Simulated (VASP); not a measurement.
Set up this calculation in VASP 6.6.1, as the native input.

| Item | Value |
| --- | --- |
| Task | relaxation of cell and atoms |
| Functional | PBE |
| Potentials or basis | VASP PAW PBE potentials, release 64 (Mg, B) |
| Cutoff | 600 eV |
| k mesh | 12 × 12 × 8 |
| Occupations | gaussian, width 0.1 eV |
| Spin | no spin polarisation |
| Dipole correction | no |
| Further INCAR settings | ALGO = Fast; EDIFF = 1e-06; IBRION = 2; EDIFFG = -0.01; NSW = 100; ISIF = 3 |

The structure of MgB2 lies in POSCAR:

```
MgB2
1.0
    3.8632103300      0.0000000000      0.0000000000
   -1.9316051700      3.3456382900      0.0000000000
    0.0000000000      0.0000000000      4.8477790600
Mg B
2 4
Direct
    0.3333333300      0.6666666700      0.2500000000
    0.6666666700      0.3333333300      0.7500000000
    0.0000000000      0.0000000000      0.0000000000
    0.0000000000      0.0000000000      0.5000000000
    0.3333333300      0.6666666700      0.7500000000
    0.6666666700      0.3333333300      0.2500000000
```

The cell was built by a generator and needn't be a form met in nature.

The cell isn't the ideal one: species swapped into the Dy2Tl type (P6_3/mmc, No. 194).

One way to write it, as run:

INCAR

```
SYSTEM = MgB2
ALGO = Fast
EDIFF = 1E-6
EDIFFG = -0.01
ENCUT = 600
GGA = PE
IBRION = 2
ISIF = 3
ISMEAR = 0
LASPH = .True.
LCHARG = .False.
LREAL = .False.
LWAVE = .False.
NELM = 60
NSW = 100
PREC = Accurate
SIGMA = 0.1
```

KPOINTS

```
k-points
0
Gamma
  12 12 8
  0 0 0
```

Potentials or basis: VASP PAW PBE potentials, release 64 (Mg, B).

Command:

```bash
$ cat potpaw_PBE.64/Mg/POTCAR potpaw_PBE.64/B/POTCAR > POTCAR
$ mpirun -np 1 vasp_std > vasp.out
```

Results of the run:

| Property | Result |
| --- | --- |
| Relaxed volume | 10.39 Å³/atom |
| Relaxed cell | a = 3.959 Å, b = 3.959 Å, c = 4.592 Å, α = 90.00°, β = 90.00°, γ = 120.00° |
| Space group after relaxing (to 0.05 Å) | P6_3/mmc (No. 194) |
| Energy gained by relaxing | 10.0 meV/atom |
| Ionic steps | 7 |
| Pressure after relaxing | 0.0 GPa |
| Band gap on the k mesh | none (metal or under the smearing width) |

Run time: 2.9 min on 1 thread of Intel(R) Xeon(R) Platinum 8559C (Emerald Rapids) (shared host), peak memory 0.26 GiB.
